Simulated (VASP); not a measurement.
# Ni (a cell with a defect) in VASP: relaxation of the atoms with LDA

Aim: the relaxation of the atoms of Ni (a cell with a defect) with LDA.

All numbers are computed with VASP 6.6.1; they aren't measurements. Logs are shortened: lines on timing, memory, paths and dates and some standing lists are left out, and cuts for length are marked.

**1. The crystal as given**

The cell holds a defect, 31 atoms: a = 6.846 Å, b = 6.846 Å, c = 6.846 Å, α = 90.00°, β = 90.00°, γ = 90.00°.

The cell was built by a generator and needn't be a form met in nature.

**2. Relaxation of the atoms, LDA, collinear spin, ferromagnetic start**

Input file INCAR:

```
SYSTEM = Ni
PREC = Accurate ; ENCUT = 320
EDIFF = 1E-6 ; ISMEAR = -1
SIGMA = 0.05 ; LREAL = .False.
LASPH = .True. ; NELM = 120
ALGO = Normal ; ISIF = 2
LWAVE = .False. ; LCHARG = .False.
ISPIN = 2 ; MAGMOM = 1 1 1 1 1 1 1 1 1 1 1 1 1 1 1 1 1 1 1 1 1 1 1 1 1 1 1 1 1 1 1
LORBIT = 11 ; LMAXMIX = 4
IBRION = 2 ; NSW = 40
EDIFFG = -0.01
```

Input file KPOINTS:

```
regular mesh
0
Gamma
  5 5 5
  0 0 0
```

Input file POSCAR:

```
Ni
1.0
    6.8460000000      0.0000000000      0.0000000000
    0.0000000000      6.8460000000      0.0000000000
    0.0000000000      0.0000000000      6.8460000000
Ni
31
Direct
    0.0000000000      0.0000000000      0.5000000000
    0.0000000000      0.5000000000      0.0000000000
    0.0000000000      0.5000000000      0.5000000000
    0.5000000000      0.0000000000      0.0000000000
    0.5000000000      0.0000000000      0.5000000000
    0.5000000000      0.5000000000      0.0000000000
    0.5000000000      0.5000000000      0.5000000000
    0.0000000000      0.2500000000      0.2500000000
    0.0000000000      0.2500000000      0.7500000000
    0.0000000000      0.7500000000      0.2500000000
    0.0000000000      0.7500000000      0.7500000000
    0.5000000000      0.2500000000      0.2500000000
    0.5000000000      0.2500000000      0.7500000000
    0.5000000000      0.7500000000      0.2500000000
    0.5000000000      0.7500000000      0.7500000000
    0.2500000000      0.0000000000      0.2500000000
    0.2500000000      0.0000000000      0.7500000000
    0.2500000000      0.5000000000      0.2500000000
    0.2500000000      0.5000000000      0.7500000000
    0.7500000000      0.0000000000      0.2500000000
    0.7500000000      0.0000000000      0.7500000000
    0.7500000000      0.5000000000      0.2500000000
    0.7500000000      0.5000000000      0.7500000000
    0.2500000000      0.2500000000      0.0000000000
    0.2500000000      0.2500000000      0.5000000000
    0.2500000000      0.7500000000      0.0000000000
    0.2500000000      0.7500000000      0.5000000000
    0.7500000000      0.2500000000      0.0000000000
    0.7500000000      0.2500000000      0.5000000000
    0.7500000000      0.7500000000      0.0000000000
    0.7500000000      0.7500000000      0.5000000000
```

Potentials or basis: VASP PAW LDA potentials, release 64 (Ni).

The run is started by

```
cat potpaw_LDA.64/Ni/POTCAR > POTCAR
mpirun -np 1 vasp_std > vasp.out
```

OUTCAR:

```text
SYSTEM = Ni
   PREC = Accurate
   ENCUT = 320
   EDIFF = 1E-6
   ISMEAR = -1
   LREAL = .False.
   LASPH = .True.
   NELM = 120
   ISIF = 2
   ISPIN = 2
   LORBIT = 11
   IBRION = 2
   NSW = 40
   EDIFFG = -0.01

 ion  position               nearest neighbor table
   1  0.000  0.000  0.500-   8 2.42   9 2.42  10 2.42  11 2.42  16 2.42  17 2.42  20 2.42  21 2.42
                            25 2.42  27 2.42  29 2.42  31 2.42
   2  0.000  0.500  0.000-   8 2.42   9 2.42  10 2.42  11 2.42  18 2.42  19 2.42  22 2.42  23 2.42
                            24 2.42  26 2.42  28 2.42  30 2.42
   3  0.000  0.500  0.500-   8 2.42   9 2.42  10 2.42  11 2.42  18 2.42  19 2.42  22 2.42  23 2.42
                            25 2.42  27 2.42  29 2.42  31 2.42
   4  0.500  0.000  0.000-  12 2.42  13 2.42  14 2.42  15 2.42  16 2.42  17 2.42  20 2.42  21 2.42
                            24 2.42  26 2.42  28 2.42  30 2.42
   5  0.500  0.000  0.500-  12 2.42  13 2.42  14 2.42  15 2.42  16 2.42  17 2.42  20 2.42  21 2.42
                            25 2.42  27 2.42  29 2.42  31 2.42
   6  0.500  0.500  0.000-  12 2.42  13 2.42  14 2.42  15 2.42  18 2.42  19 2.42  22 2.42  23 2.42
                            24 2.42  26 2.42  28 2.42  30 2.42
   7  0.500  0.500  0.500-  12 2.42  13 2.42  14 2.42  15 2.42  18 2.42  19 2.42  22 2.42  23 2.42
                            25 2.42  27 2.42  29 2.42  31 2.42
   8  0.000  0.250  0.250-   1 2.42   2 2.42   3 2.42  16 2.42  18 2.42  20 2.42  22 2.42  24 2.42
                            25 2.42  28 2.42  29 2.42
   9  0.000  0.250  0.750-   1 2.42   2 2.42   3 2.42  17 2.42  19 2.42  21 2.42  23 2.42  24 2.42
[... 31 lines left out ...]
  25  0.250  0.250  0.500-   1 2.42   3 2.42   5 2.42   7 2.42   8 2.42   9 2.42  12 2.42  13 2.42
                            16 2.42  17 2.42  18 2.42  19 2.42
  26  0.250  0.750  0.000-   2 2.42   4 2.42   6 2.42  10 2.42  11 2.42  14 2.42  15 2.42  16 2.42
                            17 2.42  18 2.42  19 2.42
  27  0.250  0.750  0.500-   1 2.42   3 2.42   5 2.42   7 2.42  10 2.42  11 2.42  14 2.42  15 2.42
                            16 2.42  17 2.42  18 2.42  19 2.42
  28  0.750  0.250  0.000-   2 2.42   4 2.42   6 2.42   8 2.42   9 2.42  12 2.42  13 2.42  20 2.42
                            21 2.42  22 2.42  23 2.42
  29  0.750  0.250  0.500-   1 2.42   3 2.42   5 2.42   7 2.42   8 2.42   9 2.42  12 2.42  13 2.42
                            20 2.42  21 2.42  22 2.42  23 2.42
  30  0.750  0.750  0.000-   2 2.42   4 2.42   6 2.42  10 2.42  11 2.42  14 2.42  15 2.42  20 2.42
                            21 2.42  22 2.42  23 2.42
  31  0.750  0.750  0.500-   1 2.42   3 2.42   5 2.42   7 2.42  10 2.42  11 2.42  14 2.42  15 2.42
                            20 2.42  21 2.42  22 2.42  23 2.42

  LATTYP: Found a simple cubic cell.
 ALAT       =     6.8460000000

  Lattice vectors:

 A1 = (   6.8460000000,   0.0000000000,   0.0000000000)
 A2 = (   0.0000000000,   6.8460000000,   0.0000000000)
 A3 = (   0.0000000000,   0.0000000000,   6.8460000000)

Analysis of symmetry for initial positions (statically):
=====================================================================
 Subroutine PRICEL returns:
 Original cell was already a primitive cell.

 Routine SETGRP: Setting up the symmetry group for a
 simple cubic supercell.

 Subroutine GETGRP returns: Found 48 space group operations
 (whereof 48 operations were pure point group operations)
 out of a pool of 48 trial point group operations.

The static configuration has the point symmetry O_h .

Analysis of symmetry for dynamics (positions and initial velocities):
=====================================================================
 Subroutine PRICEL returns:
 Original cell was already a primitive cell.

 Routine SETGRP: Setting up the symmetry group for a
 simple cubic supercell.

 Subroutine GETGRP returns: Found 48 space group operations
 (whereof 48 operations were pure point group operations)
 out of a pool of 48 trial point group operations.

The dynamic configuration has the point symmetry O_h .

Analysis of structural, dynamic, and magnetic symmetry:
=====================================================================
 Subroutine PRICEL returns:
 Original cell was already a primitive cell.

 Routine SETGRP: Setting up the symmetry group for a
 simple cubic supercell.

 Subroutine GETGRP returns: Found 48 space group operations
 (whereof 48 operations were pure point group operations)
 out of a pool of 48 trial point group operations.

The overall configuration has the point symmetry O_h .

 Subroutine INISYM returns: Found 48 space group operations
 (whereof 48 operations are pure point group operations),
 and found     1 'primitive' translations

----------------------------------------------------------------------------------------

                                     Primitive cell

[... 134 lines left out ...]
   LREAL  =      F    real-space projection
   EDIFFG = -.1E-01   stopping-criterion for IOM
   NSW    =     40    number of steps for IOM
   IBRION =      2    ionic relax: 0-MD 1-quasi-New 2-CG
   NFREE  =      1    steps in history (QN), initial steepest desc. (CG)
   ISIF   =      2    stress and relaxation
   ISYM   =      2    0-nonsym 1-usesym 2-fastsym
   POTIM  = 0.5000    time-step for ionic-motion
   TEBEG  =    0.0;   TEEND  =   0.0 temperature during run
   PSTRESS=    0.0 pullay stress
   NELECT =     310.0000    total number of electrons
   NUPDOWN=      -1.0000    fix difference up-down
   EMIN   =  10.00;   EMAX   =-10.00  energy-range for DOS
   EFERMI =   0.00;   METHOD = LEGACY
   ISMEAR =    -1;   SIGMA  =   0.05  broadening in eV -4-tet -1-fermi 0-gaus
   EFERMI_NEDOS =   21; number of points for ismear=-14 and -15
   IALGO  =     38    algorithm
   IMIX   =      4    mixing-type and parameters
     AMIX     =   0.40;   BMIX     =  1.00
     AMIX_MAG =   1.60;   BMIX_MAG =  1.00
  volume/ion in A,a.u.               =      10.35        69.85
  Fermi-wavevector in a.u.,A,eV,Ry     =   1.618422  3.058375 35.637611  2.619291
  Thomas-Fermi vector in A             =   2.712688
   LORBIT       =     11    0 simple, 1 ext, 2 COOP (PROOUT), +10 PAW based schemes
   GGA     = CA    functional components
   LHFCALC =     F    Hartree Fock is set to
   AEXX    =    0.0000 exact exchange contribution
   IVDW    =     0    specifies the selected vdW correction
   LEPSILON=     F    determine dielectric tensor
   LRPA    =     F    only Hartree local field effects (RPA)
 conjugate gradient relaxation of ions
 spin polarized calculation
  energy-cutoff  :      320.00
  volume of cell :      320.86
 maximum number of plane-waves:      4186
 NGX is ok and might be reduce to    40
   NGX = 19   NGY = 19   NGZ = 19

--------------------------------------- Ionic step        1  -------------------------------------------

 number of electron     310.0001413 magnetization      18.5475330

 Free energy of the ion-electron system (eV)
  ---------------------------------------------------
  ext. energy  EPLUGINS =         0.00000000
  ---------------------------------------------------
  free energy    TOTEN  =      -202.75939707 eV

  energy without entropy =     -202.32571815  energy(sigma->0) =     -202.54255761

------------------------ aborting loop because EDIFF is reached ----------------------------------------

  FORCE on cell =-STRESS in cart. coord.  units (eV):
  Direction    XX          YY          ZZ          XY          YZ          ZX
  --------------------------------------------------------------------------------------
  -------------------------------------------------------------------------------------
  Total       -4.6995302     -4.6995302     -4.6995302      0.0000000     -0.0000000      0.0000000
  in kB      -23.4668256    -23.4668256    -23.4668256      0.0000000     -0.0000000      0.0000000
  external PRESSURE =     -23.4668256 kB  Pullay stress =       0.0000000 kB
[... 247 lines left out ...]
--------------------------------------- Ionic step        5  -------------------------------------------

 number of electron     310.0001028 magnetization      18.5138593

 Free energy of the ion-electron system (eV)
  ---------------------------------------------------
  ext. energy  EPLUGINS =         0.00000000
  ---------------------------------------------------
  free energy    TOTEN  =      -202.80857122 eV

  energy without entropy =     -202.37432938  energy(sigma->0) =     -202.59145030

 E-fermi :   9.7560     XC(G=0): -13.8799

 val. band max:        9.7512519883   @ k =   0.4000   0.0000   0.0000
 cond. band min:       9.7608879230   @ k =   0.4000   0.4000   0.2000
 fundamental gap:      0.0096359347
 Fermi energy:         9.7560379302

 spin component 1

 k-point     1 :       0.0000    0.0000    0.0000
  band No.  band energies     occupation
      1       0.3707      1.00000
      2       3.3077      1.00000
      3       3.3077      1.00000
      4       3.3405      1.00000
      5       3.3405      1.00000
      6       3.3405      1.00000
[... 1689 lines left out ...]
    166      11.0926      0.00000
    167      11.5103      0.00000
 Fermi energy:         9.7560379302

 spin component 2

 k-point     1 :       0.0000    0.0000    0.0000
  band No.  band energies     occupation
      1       0.4186      1.00000
      2       3.3871      1.00000
      3       3.3871      1.00000
      4       3.4251      1.00000
      5       3.4251      1.00000
      6       3.4251      1.00000
[... 1689 lines left out ...]
    166      11.4999      0.00000
    167      11.8971      0.00000
 [bands above 167 left out]

------------------------ aborting loop because EDIFF is reached ----------------------------------------

  FORCE on cell =-STRESS in cart. coord.  units (eV):
  Direction    XX          YY          ZZ          XY          YZ          ZX
  --------------------------------------------------------------------------------------
  -------------------------------------------------------------------------------------
  Total       -5.5532508     -5.5532508     -5.5532508      0.0000000      0.0000000     -0.0000000
  in kB      -27.7298287    -27.7298287    -27.7298287      0.0000000      0.0000000     -0.0000000
  external PRESSURE =     -27.7298287 kB  Pullay stress =       0.0000000 kB
[... 46 lines left out ...]
  FREE ENERGIE OF THE ION-ELECTRON SYSTEM (eV)
  ---------------------------------------------------
  free  energy   TOTEN  =      -202.8085712223 eV

  energy  without entropy=     -202.3743293775  energy(sigma->0) =     -202.59145030

 reached required accuracy - stopping structural energy minimisation

 total charge

# of ion       s       p       d       tot
------------------------------------------
    1        0.543   0.582   8.348   9.473
    2        0.543   0.582   8.348   9.473
    3        0.528   0.562   8.346   9.435
    4        0.543   0.582   8.348   9.473
    5        0.528   0.562   8.346   9.435
    6        0.528   0.562   8.346   9.435
[... 23 lines left out ...]
   30        0.533   0.539   8.341   9.413
   31        0.532   0.565   8.356   9.453
--------------------------------------------------
tot         16.532  17.241 258.793 292.566

 magnetization (x)

# of ion       s       p       d       tot
------------------------------------------
    1       -0.005  -0.020   0.582   0.557
    2       -0.005  -0.020   0.582   0.557
    3       -0.005  -0.019   0.650   0.627
    4       -0.005  -0.020   0.582   0.557
    5       -0.005  -0.019   0.650   0.627
    6       -0.005  -0.019   0.650   0.627
[... 23 lines left out ...]
   30       -0.005  -0.019   0.650   0.626
   31       -0.005  -0.017   0.598   0.575
--------------------------------------------------
tot         -0.148  -0.564  19.256  18.544
```

Run time: 41 min. Hardware: 1 thread of Intel Xeon 6975P-C (Granite Rapids), shared host; peak memory 0.51 GiB.

What came out:

```
Free energy                                           : -202.8086 eV
Energy gained by relaxing                             : 1.6 meV/atom
Ionic steps                                           : 5
Pressure after relaxing                               : -2.8 GPa
Largest force after relaxing                          : 0.005 eV/Å
Band gap on the k mesh                                : none (metal or under the smearing width)
Net moment                                            : 18.51 μB per cell
Site moments                                          : Ni +0.56, +0.63, +0.57 μB
Valence electrons inside the program's atomic spheres : Ni 9.47, 9.44, 9.45, 9.41
```

Forces in eV/Å, atoms in the order of the input:
```
Ni   0.000  0.000  0.000
Ni   0.000  0.000  0.000
Ni   0.000  0.000  0.000
Ni   0.000  0.000  0.000
Ni   0.000  0.000  0.000
Ni   0.000  0.000  0.000
Ni   0.000  0.000  0.000
Ni   0.000 -0.002 -0.002
Ni   0.000 -0.002  0.002
Ni   0.000  0.002 -0.002
Ni   0.000  0.002  0.002
Ni   0.000 -0.003 -0.003
Ni   0.000 -0.003  0.003
Ni   0.000  0.003 -0.003
Ni   0.000  0.003  0.003
Ni  -0.002  0.000 -0.002
Ni  -0.002  0.000  0.002
Ni  -0.003  0.000 -0.003
Ni  -0.003  0.000  0.003
Ni   0.002  0.000 -0.002
Ni   0.002  0.000  0.002
Ni   0.003  0.000 -0.003
Ni   0.003  0.000  0.003
Ni  -0.002 -0.002  0.000
Ni  -0.003 -0.003  0.000
Ni  -0.002  0.002  0.000
Ni  -0.003  0.003  0.000
Ni   0.002 -0.002  0.000
Ni   0.003 -0.003  0.000
Ni   0.002  0.002  0.000
Ni   0.003  0.003  0.000
```

Step by step:
```csv
step,energy change (eV),largest force (eV/Å),pressure (GPa)
1,0.0000,0.2836,-2.35
2,-0.0362,0.1415,-2.59
3,-0.0487,0.0348,-2.79
4,-0.0487,0.0353,-2.77
5,-0.0492,0.0046,-2.77
```

Final structure:
```xyz
31
Lattice="6.8460 0.0000 0.0000 0.0000 6.8460 0.0000 0.0000 0.0000 6.8460" Properties=species:S:1:pos:R:3 pbc="T T T"
Ni    0.0000    6.8460    3.4230
Ni    0.0000    3.4230    6.8460
Ni    0.0000    3.4230    3.4230
Ni    3.4230    6.8460    6.8460
Ni    3.4230    6.8460    3.4230
Ni    3.4230    3.4230    6.8460
Ni    3.4230    3.4230    3.4230
Ni    0.0000    1.6922    1.6922
Ni    0.0000    1.6922    5.1538
Ni    0.0000    5.1538    1.6922
Ni    0.0000    5.1538    5.1538
Ni    3.4230    1.7068    1.7068
Ni    3.4230    1.7068    5.1392
Ni    3.4230    5.1392    1.7068
Ni    3.4230    5.1392    5.1392
Ni    1.6922    6.8460    1.6922
Ni    1.6922    6.8460    5.1538
Ni    1.7068    3.4230    1.7068
Ni    1.7068    3.4230    5.1392
Ni    5.1538    6.8460    1.6922
Ni    5.1538    6.8460    5.1538
Ni    5.1392    3.4230    1.7068
Ni    5.1392    3.4230    5.1392
Ni    1.6922    1.6922    6.8460
Ni    1.7068    1.7068    3.4230
Ni    1.6922    5.1538    6.8460
Ni    1.7068    5.1392    3.4230
Ni    5.1538    1.6922    6.8460
Ni    5.1392    1.7068    3.4230
Ni    5.1538    5.1538    6.8460
Ni    5.1392    5.1392    3.4230
```

Levels at points of the mesh, in eV from the Fermi level:
Spin up:
```tsv
k point	band 162	band 163	band 164	band 165	band 166	band 167	band 168	band 169
(0.00, 0.00, 0.00)	-0.26	-0.26	-0.12	-0.12	-0.12	1.10	1.10	1.10
```
Spin down:
| k point | band 143 | band 144 | band 145 | band 146 | band 147 | band 148 | band 149 | band 150 |
| --- | --- | --- | --- | --- | --- | --- | --- | --- |
| (0.00, 0.00, 0.00) | -0.06 | -0.03 | -0.03 | -0.03 | 0.07 | 0.07 | 0.16 | 0.16 |

Caveat: the cutoff is under 1.25 times the usual one of these potentials, so pressure, stress and relaxed cells hold a basis-set (Pulay) error.
